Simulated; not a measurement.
Method: DFT PBE, scalar-relativistic, plane waves, PAW, and for the lanthanide a 4f-in-core norm-conserving potential. Settings: cutoff 690 eV, Γ-centred meshes spaced at most about 0.3 Å⁻¹, and about 0.25 Å⁻¹ or finer for metals (2π included), Gaussian smearing. No spin polarisation.

Temperature and zero-point effects are left out.

Two relaxed structures of LiTbBr3:

A.

```
Li Tb Br
1.0
     4.97578    0.00000    0.00000
     0.00000    4.97578    0.00000
     0.00000    0.00000    4.97578
Li Tb Br
1 1 3
Direct
  0.00000 0.00000 0.00000
  0.50000 0.50000 0.50000
  0.50000 0.00000 0.00000
  0.00000 0.50000 0.00000
  0.00000 0.00000 0.50000
```

B.

```
Li Tb Br
1.0
     5.21669    0.00000    0.00000
     0.00000    5.21669    0.00000
     0.00000    0.00000    5.26450
Li Tb Br
1 1 3
Direct
  0.50000 0.50000 0.46882
  0.00000 0.00000 0.18018
  0.50000 0.00000 0.42089
  0.50000 0.50000 0.94683
  0.00000 0.50000 0.42089
```

Question: Which form is favoured at zero pressure, and by what margin per atom?

Answer: B is lower, by 174 meV/atom. A has the cubic perovskite type, space group Pm-3m (No. 221), 24.6 Å³/atom and no gap on its mesh; B has space group P4mm (No. 99), 28.7 Å³/atom and no gap. Counting Br atoms around Li and Tb (those within 1.25 times the shortest such distance or 1.15 times the sum of covalent radii, 1.27 where that leaves under three), A has Li 6, Tb 12 and B has Li 6, Tb 4. The lower one is the more open, so pressure narrows the difference. In A, Li is surrounded by 6 Br at 2.49 Å; Tb is surrounded by 12 Br at 3.52 Å; around Br lie 2 Li at 2.49 Å, 4 Tb at 3.52 Å and 8 Br at 3.52 Å. In B, around Li lie 6 Br at 2.52–2.75 Å; Tb is surrounded by 4 Br at 2.90 Å; Br on a site of symmetry 2mm is surrounded by 2 Li at 2.62 Å and 2 Tb at 2.90 Å; 1 more site not described. Both come from invented guesses.

In Pm-3m, P4mm an odd number of valence electrons (the lanthanide is held trivalent, its 4f shell in the core) allows no gap without spin; another valence of the lanthanide, a larger cell or a magnetic state could open one. Cells relaxed within their symmetry can be saddle points.

The lanthanide is trivalent by construction, without f bands, f moments or other valences.
